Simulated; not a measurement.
Method: DFT PBE, scalar-relativistic, plane waves, PAW. Settings: cutoff 420 eV, Γ-centred meshes spaced at most about 0.3 Å⁻¹, and about 0.25 Å⁻¹ or finer for metals (2π included), Gaussian smearing. No spin polarisation.

All energies are static (0 K, no zero-point motion).

Compare these two cells of HfAl₂N₃, each relaxed at this level.

A.

```
CELL_PARAMETERS angstrom
2.98024 0.00000 0.00000
-1.49012 2.58096 0.00000
0.00000 0.00000 7.51611
ATOMIC_POSITIONS crystal
Hf 0.00000 0.00000 0.50000
Al 0.66667 0.33333 0.84363
Al 0.33333 0.66667 0.15637
N 0.33333 0.66667 0.69438
N 0.66667 0.33333 0.30562
N 0.00000 0.00000 0.00000
```

B.

```
CELL_PARAMETERS angstrom
3.24245 0.00000 0.00000
-1.62123 2.80805 0.00000
0.00000 0.00000 15.96740
ATOMIC_POSITIONS crystal
Hf 0.00000 0.00000 0.82524
Hf 0.66667 0.33333 0.01293
Al 0.00000 0.00000 0.18571
Al 0.00000 0.00000 0.49312
Al 0.66667 0.33333 0.33932
Al 0.66667 0.33333 0.64675
N 0.00000 0.00000 0.30599
N 0.00000 0.00000 0.61343
N 0.00000 0.00000 0.95993
N 0.66667 0.33333 0.15160
N 0.66667 0.33333 0.45959
N 0.66667 0.33333 0.76641
```

Task: Which is lower in energy, and by how much?

Result: B is lower, by 33 meV/atom. A has Hf and Al ordered on rock salt sites, space group P-3m1 (No. 164), 9.6 Å³/atom and no gap on its mesh; B has Hf and Al ordered on wurtzite sites, space group P3m1 (No. 156), 12.1 Å³/atom and no gap. Counting N atoms around Al and Hf (those within 1.25 times the shortest such distance or 1.15 times the sum of covalent radii, 1.27 where that leaves under three), A has Hf 6, Al 6 and B has Hf 4, Al 4. The lower one is the more open, so pressure narrows the difference. In A, around Hf lie 6 N at 2.26 Å, 6 Hf at 2.98 Å and 6 Al at 3.10 Å; Al has 6 N at 2.05–2.08 Å, 9 Al at 2.91–2.98 Å and 3 Hf at 3.10 Å; around N on a site of symmetry 3m lie 3 Al at 2.05 Å and 3 Hf at 2.26 Å; 1 more site not described. In B, Hf on its first site has 4 N at 2.09–2.15 Å; Al on its first site is surrounded by 4 N at 1.92–1.95 Å; N on its first site has 4 Al at 1.92–1.95 Å; 9 more sites not described. Both come from invented guesses.

These runs have no spin–orbit coupling, which can matter for Hf. Cells relaxed within their symmetry can be saddle points.
